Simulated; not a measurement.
The elements of this relaxed trial crystal are hidden behind letters.

```
lattice vectors (Å)
   4.4550    0.0000    0.0000
   0.0000    4.4550    0.0000
   0.0000    0.0000    4.4550
fractional positions
X 0.5000 0.0000 0.5000
X 0.5000 0.5000 0.0000
X 0.0000 0.5000 0.5000
Z 0.0000 0.0000 0.0000
Q 0.5000 0.0000 0.0000
Q 0.5000 0.5000 0.5000
Q 0.0000 0.5000 0.0000
Q 0.0000 0.0000 0.5000
```

Level of theory: DFT PBE, scalar-relativistic, plane waves, PAW. Plane waves to 420 eV, an 8×8×8 mesh through Γ for the 8-atom cell and 0.10 eV Gaussian smearing; no spin polarisation.

| Item | Value |
| --- | --- |
| Space group | Pm-3m (No. 221) |
| Conventional cell | a = 4.455 Å |
| Volume per atom | 11.05 Å³ |
| Density | 9.59 g/cm³ |
| Formation energy | −0.34 eV/atom |
| Gap on the 8×8×8 mesh of the 8-atom cell | 0 eV (a metal) |

Energies are uncorrected and count from the elements' standard states at the same level.

Task: X is a d-block element of period 5, Z is a d-block element of period 6 and Q is a p-block element of period 2. Which elements are they?

Result: X = Nb, Z = W, Q = C, so the formula is Nb3WC4. Density times volume gives a mean mass of 9.59 × 11.05/1.6605 = 63.8 u per atom, and this set has 63.8 u. Nb is surrounded by 6 C at 2.23 Å, 4 W at 3.15 Å and 8 Nb at 3.15 Å; W has 6 C at 2.23 Å and 12 Nb at 3.15 Å; around C on a site of symmetry 4/mmm lie 2 W at 2.23 Å and 4 Nb at 2.23 Å; 1 more site not described. Other sets within the hints have nearly the same mass, so mass alone doesn't settle it; this one was computed.

These runs have no spin–orbit coupling, which can matter for W. Symmetry constrained the relaxation, so the result can be a saddle point. Another cell of the same search, in P6_3/mmc, lies 33 meV/atom lower, so this cell isn't the stable form at this level.

Wall-clock times, where recorded: PBE single point (8 atoms), 8.6 s; PBE cell relaxation (3 runs, 8 to 16 atoms), 12 s to 2.2 min each. They ran on one thread of Arm Neoverse V2. Launch command: `dft run input.yaml --threads 1 --pin off --max-ram 2560MiB --backend cpu --events-out ev --progress --plain --runs-dir out`. Each time covers all that its run computed. The hosts were shared, and the program was a development build.
